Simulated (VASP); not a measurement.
VASP 6.6.1 run: AlAs

INCAR

```
GGA = RP
ENCUT = 520
NELM = 120
SIGMA = 0.02
LCHARG = .FALSE.
LWAVE = .FALSE.
EDIFF = 0.0001
NBANDS = 11
PREC = Accurate
IBRION = -1
ISIF = 2
LASPH = .TRUE.
NSW = 0
LREAL = .TRUE.
ISMEAR = -1
```

KPOINTS

```
KPOINTS created by Atomic Simulation Environment
0
Gamma
8 8 8
0 0 0
```

POSCAR

```
Al As
 1.0000000000000000
     0.0000000000000000    2.8673138842000001    2.8117171924000002
     2.8673138842000001    0.0000000000000000    2.8117171924000002
     2.8673138842000001    2.8673138842000001    0.0000000000000000
 Al  As
   1   1
Cartesian
  0.0000000000000000  0.0000000000000000  0.0000000000000000
  1.4336569421000001  1.4336569421000001  1.4058585962000001
```

The recommended PBE PAW datasets give the neutral cell 8 valence electrons.

Command

```
mpirun -np 1 vasp_std
```

OSZICAR

```
N       E                     dE             d eps       ncg     rms          rms(c)
DAV:   1     0.145691139037E+02    0.14569E+02   -0.29060E+03  1298   0.538E+02
DAV:   2    -0.794839730522E+01   -0.22518E+02   -0.21563E+02  1618   0.866E+01
DAV:   3    -0.896903681136E+01   -0.10206E+01   -0.10186E+01  1664   0.185E+01
DAV:   4    -0.897649787075E+01   -0.74611E-02   -0.74606E-02  1518   0.184E+00
DAV:   5    -0.897664259685E+01   -0.14473E-03   -0.14472E-03  1611   0.252E-01    0.344E+00
DAV:   6    -0.882023299936E+01    0.15641E+00   -0.30234E-01  1442   0.200E+00    0.200E+00
DAV:   7    -0.880119751042E+01    0.19035E-01   -0.16113E-01  1508   0.162E+00    0.701E-01
DAV:   8    -0.880489692760E+01   -0.36994E-02   -0.13180E-02  1436   0.559E-01    0.130E-01
DAV:   9    -0.880519233911E+01   -0.29541E-03   -0.41147E-04  1620   0.121E-01    0.828E-02
DAV:  10    -0.880553641974E+01   -0.34408E-03   -0.67634E-04  1418   0.137E-01    0.200E-02
DAV:  11    -0.880554178162E+01   -0.53619E-05   -0.49977E-05   990   0.293E-02
   1 F= -.88055418E+01 E0= -.88055418E+01  d E =-.427988E-12
```

From OUTCAR

```
k-points           NKPTS =     59   k-points in BZ     NKDIM =     59   number of bands    NBANDS=     11

   NELECT =       8.0000    total number of electrons

   dimension x,y,z NGX =    30 NGY =   30 NGZ =   30
   dimension x,y,z NGXF=    60 NGYF=   60 NGZF=   60

  energy-cutoff  :      520.00
  volume of cell :       46.23
      direct lattice vectors                 reciprocal lattice vectors
     0.000000000  2.867313884  2.811717192    -0.174379234  0.174379234  0.177827273
     2.867313884  0.000000000  2.811717192     0.174379234 -0.174379234  0.177827273
     2.867313884  2.867313884  0.000000000     0.174379234  0.174379234 -0.177827273

 k-points in reciprocal lattice and weights: KPOINTS created by Atomic Simulation Env
   0.00000000  0.00000000  0.00000000       0.002
   0.12500000  0.00000000  0.00000000       0.016
   0.25000000  0.00000000  0.00000000       0.016
   0.37500000  0.00000000  0.00000000       0.016
   0.50000000  0.00000000  0.00000000       0.008
   0.12500000  0.12500000  0.00000000       0.004
   0.25000000  0.12500000  0.00000000       0.016
   0.37500000  0.12500000  0.00000000       0.016
   ...

 E-fermi :   4.3184

 k-point     1 :       0.0000    0.0000    0.0000
  band No.  band energies     occupation
      1      -7.9087      2.00000
      2       3.7820      2.00000
      3       3.7820      2.00000
      4       3.8745      2.00000
      5       5.8504      0.00000
      6       8.0777      0.00000
      7       8.1094      0.00000
      8       8.1094      0.00000
      9      12.5908      0.00000
     10      12.7924      0.00000
     11      12.9333      0.00000

 k-point     2 :       0.1250    0.0000    0.0000
  band No.  band energies     occupation
      1      -7.7596      2.00000
      2       2.4147      2.00000
      3       3.6159      2.00000
      4       3.6958      2.00000
      5       6.5929      0.00000
      6       8.3526      0.00000
      7       8.3809      0.00000
      8       8.5201      0.00000
      9      12.0669      0.00000
     10      12.3199      0.00000
     11      13.4947      0.00000

 k-point     3 :       0.2500    0.0000    0.0000
  band No.  band energies     occupation
      1      -7.3467      2.00000
      2       0.4949      2.00000
      3       3.2872      2.00000
      4       3.4008      2.00000
      5       6.4373      0.00000
      6       8.6834      0.00000
      7       8.7510      0.00000
      8      10.2433      0.00000
      9      12.0665      0.00000
     10      12.1354      0.00000
     11      13.3218      0.00000

 k-point     4 :       0.3750    0.0000    0.0000
  band No.  band energies     occupation
      1      -6.8152      2.00000
      2      -1.0193      2.00000
      3       3.0234      2.00000
      4       3.1652      2.00000
      5       6.1014      0.00000
      6       8.5499      0.00000
      7       8.6960      0.00000
      8      11.5825      0.00000
      9      13.2810      0.00000
     10      13.4229      0.00000
     11      13.6311      0.00000

 k-point     5 :       0.5000    0.0000    0.0000
  band No.  band energies     occupation
      1      -6.5331      2.00000
      2      -1.6381      2.00000
      3       2.9272      2.00000
      4       3.0796      2.00000
      5       5.9734      0.00000
      6       8.4336      0.00000
      7       8.5958      0.00000
      8      11.6631      0.00000
      9      14.9373      0.00000
     10      15.2928      0.00000
     11      15.4036      0.00000

 ...

  Total        0.7507019      0.7507019      1.0246994      0.0000000      0.0000000      0.0000000
  in kB       26.0151300     26.0151300     35.5103488      0.0000000      0.0000000      0.0000000
  external PRESSURE =      29.1802029 kB  Pullay stress =       0.0000000 kB

 POSITION                                       TOTAL-FORCE (eV/Angst)
 -----------------------------------------------------------------------------------
      0.00000      0.00000      0.00000         0.000000      0.000000     -0.000000
      1.43366      1.43366      1.40586        -0.000000     -0.000000      0.000000
 -----------------------------------------------------------------------------------
    total drift:                               -0.000000     -0.000000     -0.000000

  FREE ENERGIE OF THE ION-ELECTRON SYSTEM (eV)
  ---------------------------------------------------
  free  energy   TOTEN  =        -8.8055417816 eV

  energy  without entropy=       -8.8055417816  energy(sigma->0) =       -8.80554178
```

It converged. Results: gap between bands v and c on the k mesh 1.43 eV; least direct gap on the k mesh 1.98 eV; pressure 2.9 GPa. Band v is the last that the valence electrons fill when counted band by band, and c is the next.

On sound settings PBE gives a gap of 1.35 eV on its mesh and a pressure of 1.3 GPa for the intended cell.

The run took about 27 s on one core of a shared host (Intel Xeon Platinum 8488C) and held 0.17 GiB at most.
